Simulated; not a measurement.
The elements of this relaxed trial crystal are hidden behind letters.

```
lattice vectors (Å)
   6.2332   -3.5960    0.0000
   6.2332    3.5960    0.0000
   0.0000    0.0000    6.8055
fractional positions
X 0.1743 0.5040 0.0010
X 0.4960 0.8257 0.0010
X 0.8257 0.4960 0.5010
X 0.5040 0.1743 0.5010
Z 0.8521 0.1479 0.9963
Z 0.1479 0.8521 0.4963
Q 0.1579 0.5435 0.3924
Q 0.4565 0.8421 0.3924
Q 0.8623 0.1377 0.3416
Q 0.8421 0.4565 0.8924
Q 0.1377 0.8623 0.8416
Q 0.5435 0.1579 0.8924
```

Theory: DFT PBE, scalar-relativistic, plane waves, PAW. Cutoff 420 eV, Γ-centred 6×6×6 mesh (12-atom cell), Gaussian smearing of 0.01 eV, no spin polarisation.

```
Space group                               : Cmc2_1 (No. 36)
Conventional cell                         : a = 12.466 Å, b = 7.192 Å, c = 6.805 Å
Volume per atom                           : 25.42 Å³
Density                                   : 5.61 g/cm³
Formation energy                          : +0.073 eV/atom
Gap on the 6×6×6 mesh of the 12-atom cell : 0.17 eV
```

Energies are uncorrected and count from the elements' standard states at the same level.

Task: X is a p-block element of period 4, Z is a p-block element of period 2 and Q is a p-block element of period 5. Which elements are they?

Result: X = Ga, Z = B, Q = Sb, so the formula is Ga2BSb3. Density times volume gives a mean mass of 5.61 × 25.42/1.6605 = 85.9 u per atom, and this set has 85.9 u. Ga is surrounded by 4 Sb at 2.68–2.69 Å; B is surrounded by 4 Sb at 2.30–2.35 Å; Sb on a site of symmetry 1 has 1 B at 2.30 Å and 3 Ga at 2.68 Å; 1 more site not described. Other sets within the hints have nearly the same mass, so mass alone doesn't settle it; this one was computed.

These runs have no spin–orbit coupling, which can matter for Sb. Kohn–Sham gaps at this level usually fall short of measured ones. The missing spin–orbit coupling can work the other way here. A structure relaxed within its symmetry needn't be a true minimum.

Wall-clock times with 12 atoms in the input, where recorded: PBE single point, 22 s; PBE cell relaxation (2 runs), 3.5 to 9.4 min each. They ran on one thread of Arm Neoverse V2. Launch command: `dft run input.yaml --threads 1 --pin off --max-ram 2560MiB --backend cpu --events-out ev --progress --plain --runs-dir out`. The times give a sense of scale, and aren't a controlled comparison. The hosts were shared with other jobs. The program was a development build.
